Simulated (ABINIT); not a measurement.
# TiP (F-43m) in ABINIT: reference runs, part 2 of 2

ABINIT 10.8.3 (patched build). The steps go on from the part before.

## Step 3: Single point, PBE

run.py reads:

```python
import json, os
import numpy as np
from ase.units import GPa
from ase.calculators.abinit import Abinit, AbinitProfile
from ase import Atoms

atoms = Atoms(['Ti', 'P'],
              cell=[[0.0, 2.7753, 2.7753], [2.7753, 0.0, 2.7753], [2.7753, 2.7753, 0.0]],
              scaled_positions=[[0.5, 0.5, 0.5], [0.25, 0.25, 0.25]],
              pbc=True)

profile = AbinitProfile(command='abinit', pp_paths=[os.path.abspath('pseudos')])
params = dict(
    pps='pawxml', xc='PBE',
    ecut=544.2277,
    pawecutdg=1088.4554,
    pawxcdev=0,
    kptopt=1,
    ngkpt=[8, 8, 8],
    nshiftk=1,
    shiftk=[0.0, 0.0, 0.0],
    ixc=11,
    nband=13,
    occopt=3,
    tsmear=0.05,
    nstep=100,
    tolvrs=1e-09,
    prtwf=0,
    prtden=0,
)

atoms.calc = Abinit(profile=profile, directory='run', **params)
energy = atoms.get_potential_energy()
forces = atoms.get_forces()
stress = atoms.get_stress()
print(f'energy {energy:.6f} eV')
print('forces (eV/A)')
print(np.round(forces, 5))
print('stress (GPa, Voigt, tension positive)', np.round(stress / GPa, 4))
json.dump(dict(energy=energy, forces=forces.tolist(), stress=stress.tolist(), cell=atoms.cell.tolist(), frac=atoms.get_scaled_positions(wrap=False).tolist()), open('results.json', 'w'))
```

Potentials or basis: JTH PAW PBE v2.0.

On the command line:

```bash
> python run.py
```

Log:

```text
energy -1778.392852 eV
forces (eV/A)
[[ 0. -0.  0.]
 [-0.  0. -0.]]
stress (GPa, Voigt, tension positive) [-0.1729 -0.1729 -0.1729  0.      0.      0.    ]
```

abinit.in:

```text
ecut 544.2277 eV
ixc 11
kptopt 1
natom 2
nband 13
ngkpt
8 8 8
nshiftk 1
nsppol 1
nstep 100
occopt 3
pawecutdg 1088.4554 eV
pawxcdev 0
prtden 0
prtwf 0
shiftk
0.0 0.0 0.0
tolvrs 1e-09
tsmear 0.05 eV
#Definition of the unit cell
acell
1.00000000000000 1.00000000000000 1.00000000000000 Angstrom
rprim
0.00000000000000 2.77530000000000 2.77530000000000
2.77530000000000 0.00000000000000 2.77530000000000
2.77530000000000 2.77530000000000 0.00000000000000
chkprim 0 # Allow non-primitive cells
#Definition of the atom types
ntypat 2
znucl 15 22
#Enumerate different atomic species
typat
 2 1
pseudos "./pseudos/P.GGA_PBE-JTH.xml,
./pseudos/Ti.GGA_PBE-JTH.xml"
#Definition of the atoms
xcart
5.24455691703523 5.24455691703523 5.24455691703523
2.62227845851761 2.62227845851761 2.62227845851761
chkexit 1 # abinit.exit file in the running directory terminates after the current SCF
```

abinit.abo:

```text
.Version 10.8.3 of ABINIT
 Symmetries : space group F-4 3 m (#216); Bravais cF (face-center cubic)
================================================================================
 Values of the parameters that define the memory need of the present run
     intxc =       0    ionmov =       0      iscf =      17    lmnmax =      18
     lnmax =       6     mgfft =      30  mpssoang =       3    mqgrid =    3001
     natom =       2  nloc_mem =       2    nspden =       1   nspinor =       1
    nsppol =       1      nsym =      24    n1xccc =       1    ntypat =       2
    occopt =       3   xclevel =       2
       mpw =        1249          nfft =       27000          nkpt =          29
 PAW method is used; the additional fine FFT grid is defined by:
   mgfftf=        45    nfftf =     91125
================================================================================
================================================================================

--------------------------------------------------------------------------------
------------- Echo of variables that govern the present computation ------------
--------------------------------------------------------------------------------
 -outvars: echo values of preprocessed input variables --------
            acell      1.8897261259E+00  1.8897261259E+00  1.8897261259E+00 Bohr
              amu      3.09737620E+01  4.78800000E+01
          chkexit           1
          chkprim           0
             ecut      1.99999991E+01 Hartree
              ixc          11
         kptrlatt        8    0    0      0    8    0      0    0    8
          kptrlen      5.93353882E+01
[... 210 lines left out ...]
internal            : -6.53541212753946E+01
'-kT*entropy'       : -6.08960749499024E-04
total_energy_dc     : -6.53547302361441E+01
total_energy_dc_eV  : -1.77839280745761E+03
...

--- !EnergyTermsWithPAWCore
iteration_state     : {dtset: 1, }
comment             : 'Components of total free energy, including PAW core contributions'
Total energy        : -1.19594737354136E+03
Total energy DC     : -1.19594737191187E+03
Total energy (eV)   : -3.25433859113005E+04
Total energy DC (eV): -3.25433858669597E+04
...

 Cartesian components of stress tensor (hartree/bohr^3)
  sigma(1 1)= -5.87573181E-06  sigma(3 2)=  0.00000000E+00
  sigma(2 2)= -5.87573181E-06  sigma(3 1)=  0.00000000E+00
  sigma(3 3)= -5.87573181E-06  sigma(2 1)=  0.00000000E+00

-Cartesian components of stress tensor (GPa)         [Pressure=  1.7287E-01 GPa]
- sigma(1 1)= -1.72869998E-01  sigma(3 2)=  0.00000000E+00
- sigma(2 2)= -1.72869998E-01  sigma(3 1)=  0.00000000E+00
- sigma(3 3)= -1.72869998E-01  sigma(2 1)=  0.00000000E+00

== END DATASET(S) ==============================================================
================================================================================

 -outvars: echo values of variables after computation  --------
            acell      1.8897261259E+00  1.8897261259E+00  1.8897261259E+00 Bohr
           etotal     -6.5354730236E+01
            fcart      6.4177137975E-30 -6.4177137975E-30  6.4177137975E-30
                      -6.4177137975E-30  6.4177137975E-30 -6.4177137975E-30
            rprim      0.0000000000E+00  2.7753000000E+00  2.7753000000E+00
                       2.7753000000E+00  0.0000000000E+00  2.7753000000E+00
                       2.7753000000E+00  2.7753000000E+00  0.0000000000E+00
           strten     -5.8757318126E-06 -5.8757318126E-06 -5.8757318126E-06
                       0.0000000000E+00  0.0000000000E+00  0.0000000000E+00
           xangst      2.7752999999E+00  2.7752999999E+00  2.7752999999E+00
                       1.3876499999E+00  1.3876499999E+00  1.3876499999E+00
             xred      4.9999999998E-01  4.9999999998E-01  4.9999999998E-01
                       2.4999999998E-01  2.4999999998E-01  2.4999999998E-01
 Calculation completed.
```

What came out:

| Item | Value |
| --- | --- |
| Free energy | -1778.3928 eV |
| Pressure | 0.2 GPa |
| Band gap on the k mesh | none (metal or under the smearing width) |
| Valence electrons inside the program's atomic spheres | Ti 10.14; P 1.63 |

## Step 4: Single point, PBE (atoms moved at random, drawn with an rms of 0.05 Å)

run.abi reads:

```
pp_dirpath "./"
pseudos "Ti.GGA_PBE-JTH.xml, P.GGA_PBE-JTH.xml"

acell 3.9248668997 3.9248668997 3.9248668997 Angstrom
rprim
     0.0000000000     0.7071067812     0.7071067812
     0.7071067812     0.0000000000     0.7071067812
     0.7071067812     0.7071067812     0.0000000000
ntypat 2
znucl 22 15
natom 2
typat 1 2
xred
     0.5076550000     0.5137530000     0.4935570000
     0.2451220000     0.2457430000     0.2646700000
chkprim 0
chksymtnons 0
tolsym 1.0e-6

ecut 20.0
pawecutdg 40.0
pawxcdev 0

kptopt 1
ngkpt 8 8 8
nshiftk 1
shiftk 0.0 0.0 0.0

ixc 11

nband 13
occopt 3
tsmear 0.05 eV

nstep 100
tolvrs 1.0e-9

iomode 3
prtwf 0
prtden 0
prteig 0
prtebands 0
```

On the command line:

```bash
> abinit run.abi > log 2>&1
```

Hardware: 1 thread of Arm Neoverse V2, shared host.

Results (log left out):

```yaml
Free_energy: -1778.3572 eV
Pressure: 0.5 GPa
Largest_force: 0.810 eV/Å
Band_gap_on_the_k_mesh: none (metal or under the smearing width)
Valence_electrons_inside_the_program's_atomic_spheres: Ti 10.15; P 1.61
```

Forces in eV/Å, atoms in the order of the input:
```
Ti   0.028  0.204 -0.783
P   -0.028 -0.204  0.783
```

Stress tensor (GPa, compression positive):
```
 0.63 -3.70  1.00
-3.70  0.60  0.25
 1.00  0.25  0.20
```

Levels at points of the mesh, in eV from the Fermi level:
```tsv
k point	band 4	band 5	band 6	band 7	band 8	band 9	band 10	band 11	band 12	band 13
(0.00, 0.00, 0.00)	-33.69	-11.10	-2.80	-2.72	-2.60	0.47	0.48	3.53	4.52	4.95
(0.50, 0.00, 0.00)	-33.70	-9.97	-4.22	-2.37	-2.30	0.63	0.76	0.82	2.78	2.99
(0.00, 0.50, 0.00)	-33.70	-9.96	-4.21	-2.34	-2.28	0.63	0.74	0.79	2.74	2.92
(0.50, 0.50, 0.00)	-33.70	-9.62	-4.34	-2.03	-1.79	-0.65	1.06	1.13	1.32	1.56
(0.00, 0.00, 0.50)	-33.69	-10.01	-4.22	-2.55	-2.51	0.71	0.79	1.06	3.16	3.29
(0.50, 0.00, 0.50)	-33.71	-9.61	-4.34	-1.95	-1.88	-0.63	1.04	1.12	1.40	1.47
(0.00, 0.50, 0.50)	-33.71	-9.61	-4.34	-1.93	-1.91	-0.63	1.04	1.12	1.42	1.45
(0.50, 0.50, 0.50)	-33.69	-9.99	-4.22	-2.49	-2.43	0.68	0.78	0.98	3.01	3.21
```
